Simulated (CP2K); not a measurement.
Crystal: PdAu.

```
CELL_PARAMETERS angstrom
3.44304 0.00000 0.00000
1.72152 2.98176 0.00000
1.72152 0.99392 2.81123
ATOMIC_POSITIONS crystal
Pd 0.00000 0.00000 0.00000
Au 0.50000 0.50000 0.50000
```

The cell was built by a generator and needn't be a form met in nature.

Program: CP2K 2026.2. Alike in all runs: task atomic charges; level PBE; no spin polarisation; cell as given; k mesh 9 × 9 × 9; smearing fermi-dirac 0.05 eV. Hardware: 1 thread of Arm Neoverse V2 (shared host).

Task: Order these runs on this cell by their wall time, lowest first.
A. potentials or basis GTH_POTENTIALS Pd GTH-PBE-q18, Au GTH-PBE-q11; SZV-MOLOPT-SR-GTH basis; ADDED_MOS [3]
B. potentials or basis POTENTIAL_UZH Pd GTH-PBE-q18, Au GTH-PBE-q11; TZVP-MOLOPT-PBE-GTH basis; ADDED_MOS [16]
C. potentials or basis GTH_POTENTIALS Pd GTH-PBE-q18, Au GTH-PBE-q11; DZVP-MOLOPT-SR-GTH basis; ADDED_MOS [16]

Result: A (12 s), C (46 s), B (110 s).
